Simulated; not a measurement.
These are results of an electronic-structure code, DFT PBE, scalar-relativistic, plane waves, PAW, not measurements. All cells share a 420 eV cutoff and Γ-centred k meshes spaced at most about 0.3 Å⁻¹ (about 0.25 or finer for metals, 2π included). Spin is collinear in cells that carry moments; the others ran without spin or lost their moments.

These are static total energies at zero pressure.

**Question.** Which of these relaxed structures of La2NbF3 is the lowest in energy?
1.
(no moments)
Space group P4/mmm (No. 123). a = 5.014 Å, b = 5.014 Å, c = 4.564 Å, α = 90.00°, β = 90.00°, γ = 90.00°
```tsv
atom	site	symmetry	x	y	z
La	2e	mmm.	0.5000	0.0000	0.5000
Nb	1c	4/mmm	0.5000	0.5000	0.0000
F	1d	4/mmm	0.5000	0.5000	0.5000
F	2g	4mm	0.0000	0.0000	0.2588
```

2.
(parallel moments up to 3.3 μB)
Space group P6/mmm (No. 191). a = 7.842 Å, b = 7.842 Å, c = 3.721 Å, α = 90.00°, β = 90.00°, γ = 120.00°
```json
{"atom": "La", "site": "2c", "symmetry": "-6m2", "x": "0.3333", "y": "0.6667", "z": "0.0000"}
{"atom": "Nb", "site": "1a", "symmetry": "6/mmm", "x": "0.0000", "y": "0.0000", "z": "0.0000"}
{"atom": "F", "site": "3f", "symmetry": "mmm", "x": "0.5000", "y": "0.0000", "z": "0.0000"}
```

3.
(parallel moments up to 2.5 μB)
Space group P6/mmm (No. 191). a = 5.972 Å, b = 5.972 Å, c = 3.877 Å, α = 90.00°, β = 90.00°, γ = 120.00°
```json
{"atom": "La", "site": "2c", "symmetry": "-6m2", "x": "0.3333", "y": "0.6667", "z": "0.0000"}
{"atom": "Nb", "site": "1a", "symmetry": "6/mmm", "x": "0.0000", "y": "0.0000", "z": "0.0000"}
{"atom": "F", "site": "3g", "symmetry": "mmm", "x": "0.5000", "y": "0.0000", "z": "0.5000"}
```

**Answer.** 3. The next of these, cell 2, lies 0.30 eV/atom higher. Counting F atoms around La and Nb (those within 1.25 times the shortest such distance or 1.15 times the sum of covalent radii, 1.27 where that leaves under three; a plus sign parts nearer from farther groups; the shortest distance is added where it exceeds 1.18 times the sum of covalent radii): cell 3 has La 6, Nb 12 from 3.6 Å; cell 2 has La 3, Nb 6 from 3.9 Å; cell 1 has La 2+4, Nb 2. All come from invented guesses.

A magnetic state wasn't ruled out in cells without spin, among them P4/mmm. The magnetic state reached may not be the lowest. Cells relaxed within their symmetry can be saddle points. Some types were kept out of the candidates beforehand, so the set may lack a known form.
